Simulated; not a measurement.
All numbers below come from an electronic-structure code, DFT PBE, scalar-relativistic, plane waves, PAW. All cells share a 420 eV cutoff and Γ-centred k meshes spaced at most about 0.3 Å⁻¹ (2π included). No spin polarisation.

Temperature and zero-point effects are left out.

Two relaxed structures of PN:

A.

```yaml
crystal:
  lattice:
    - [1.80940, -7.12523, 0.00000]
    - [1.80940, 7.12523, 0.00000]
    - [0.00000, 0.00000, 2.73191]
  atoms:
    - { symbol: P, position: [0.20076, 0.79924, 0.00000] }
    - { symbol: P, position: [0.79924, 0.20076, 0.00000] }
    - { symbol: N, position: [0.14002, 0.85998, 0.50000] }
    - { symbol: N, position: [0.85998, 0.14002, 0.50000] }
```

B.

```yaml
crystal:
  lattice:
    - [1.41869, 0.81908, 7.17951]
    - [-1.41869, 0.81908, 7.17951]
    - [0.00000, -1.63816, 7.17951]
  atoms:
    - { symbol: P, position: [0.20863, 0.20863, 0.20863] }
    - { symbol: P, position: [0.79137, 0.79137, 0.79137] }
    - { symbol: N, position: [0.42411, 0.42411, 0.42411] }
    - { symbol: N, position: [0.57589, 0.57589, 0.57589] }
```

**Question.** Which is lower in energy, and by how much?

**Answer.** A is lower, by 141 meV/atom. A has space group Cmmm (No. 65), 17.6 Å³/atom and a gap of 0.25 eV on its mesh; B has space group R-3m (No. 166), 12.5 Å³/atom and a gap of 0.06 eV. Counting N atoms around P (those within 1.25 times the shortest such distance or 1.15 times the sum of covalent radii), A has P 2 and B has P 3. A holds P–P chains (shortest 2.29 Å); B holds P–P nets (shortest 2.44 Å). Even the lower one lies +0.09 eV/atom against the reference forms of the elements (uncorrected), a margin that errors in the energy of the gaseous reference can exceed. In A, P has 2 N at 1.62 Å and 2 P at 2.29 Å; N has 2 P at 1.62 Å. In B, around P lie 3 N at 1.79 Å and 3 P at 2.44 Å; around N lie 3 P at 1.79 Å. Both come from invented guesses. Shaken at random and relaxed again, A came back. The lowest form computed isn't among them: it has space group Imm2 (No. 44), 18.7 Å³/atom and lies 103 meV/atom below the best shown.

Weakly bound directions are ill-defined at this level, which has no dispersion term (Cmmm, R-3m), and this can change margins and order among such cells. Kohn–Sham gaps at this level usually fall short of measured ones. Cells without such a test can be saddle points. Some types were kept out of the candidates beforehand, so the set may lack a known form.
